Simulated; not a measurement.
All numbers below come from DFT PBE, scalar-relativistic, plane waves, PAW. Cutoff 420 eV, Γ-centred meshes of about 0.25 Å⁻¹ or finer for metals and 0.3 Å⁻¹ for insulators (2π included), Gaussian smearing. No spin polarisation.

Relaxed forms of In₂Ge₂O₃:

Cell 1.

```
In Ge O
1.0
    -4.33501    4.33501    4.33501
     4.33501   -4.33501    4.33501
     4.33501    4.33501   -4.33501
In Ge O
4 4 6
Direct
  0.00000 0.53834 0.50000
  0.50000 0.00000 0.53834
  0.96166 0.96166 0.96166
  0.53834 0.50000 0.00000
  0.37380 0.37380 0.37380
  0.12620 0.50000 0.00000
  0.00000 0.12620 0.50000
  0.50000 0.00000 0.12620
  0.08180 0.25000 0.33180
  0.25000 0.33180 0.08180
  0.33180 0.08180 0.25000
  0.16820 0.41820 0.75000
  0.41820 0.75000 0.16820
  0.75000 0.16820 0.41820
```

Cell 2.

```
In Ge O
1.0
     2.89185    1.66961    4.86241
    -2.89185    1.66961    4.86241
     0.00000   -3.33922    4.86241
In Ge O
2 2 3
Direct
  0.50000 0.50000 0.50000
  0.00000 0.00000 0.00000
  0.26840 0.26840 0.26840
  0.73160 0.73160 0.73160
  0.00000 0.50000 0.50000
  0.50000 0.00000 0.50000
  0.50000 0.50000 0.00000
```

Cell 3.

```
In Ge O
1.0
     5.22599    0.00000    0.00000
    -2.61299    4.52584    0.00000
     0.00000    0.00000    7.87517
In Ge O
2 2 3
Direct
  0.00000 0.00000 0.26738
  0.00000 0.00000 0.73262
  0.33333 0.66667 0.61314
  0.66667 0.33333 0.38686
  0.65437 0.00000 0.50000
  0.00000 0.65437 0.50000
  0.34563 0.34563 0.50000
```

Cell 4.

```
In Ge O
1.0
     3.30044    0.00000    0.00000
    -1.65022    2.85826    0.00000
     0.00000    0.00000   13.77600
In Ge O
2 2 3
Cartesian
  0.0000 1.9055 1.5037
  1.6502 0.9528 12.2723
  0.0000 1.9055 5.8296
  1.6502 0.9528 7.9464
  1.6502 0.9528 2.3550
  0.0000 1.9055 11.4210
  0.0000 0.0000 0.0000
```

Question: Order them by Kohn–Sham gap, widest first, and say which is lowest in energy.

Answer: Gaps on the mesh: 1.44 eV for cell 3, 1.03 eV for cell 1, 0.88 eV for cell 2, none for cell 4. Lowest in energy is cell 1; cell 3 lies 29 meV/atom higher, cell 2 lies 128 meV/atom higher and cell 4 lies 141 meV/atom higher. The widest gap doesn't belong to the lowest form. Counting O atoms around Ge and In (those within 1.25 times the shortest such distance or 1.15 times the sum of covalent radii, 1.27 where that leaves under three; a plus sign parts nearer from farther groups; the shortest distance is added where it exceeds 1.18 times the sum of covalent radii): cell 1 (I2_13, 23.3 Å³/atom) has In 3 from 2.5 Å, Ge 3; cell 2 (R-3m, 20.1 Å³/atom) has In 6 from 2.9 Å, Ge 3; cell 3 (P321, 26.6 Å³/atom) has In 3 from 2.6 Å, Ge 3; cell 4 (P-3m1, 18.6 Å³/atom) has In 3+3, Ge 3 from 4.0 Å.

Gaps are read on each cell's k mesh and can be smaller between its points; Kohn–Sham gaps at this level usually fall short of measured ones, and a small gap can close altogether. The k mesh leaves some 4 meV/atom of noise in the energy of each metallic cell. No dispersion correction is applied, so the spacing and binding between layers, chains or molecules are poorly described (P321, P-3m1), and this can change margins and order among such cells. With atoms moved at random, cell 1 and cell 3 came back. Cell 2 and cell 4 had no clear such test and can be saddle points. Some types were kept out of the candidates beforehand, so the set may lack a known form.

Wall-clock times, where recorded: PBE cell relaxation (4 runs, 7 to 14 atoms), 16 to 66 s each on one thread; PBE phonon run, 19 min on 3 threads. They ran on AMD EPYC 9R45 (Zen 5). Launch command of the longest: `dft run input.yaml --threads 3 --pin off --max-ram 7680MiB --backend cpu --events-out ev --progress --plain --runs-dir out`. The times give a sense of scale, and aren't a controlled comparison. The hosts were shared with other jobs. The program was a development build.
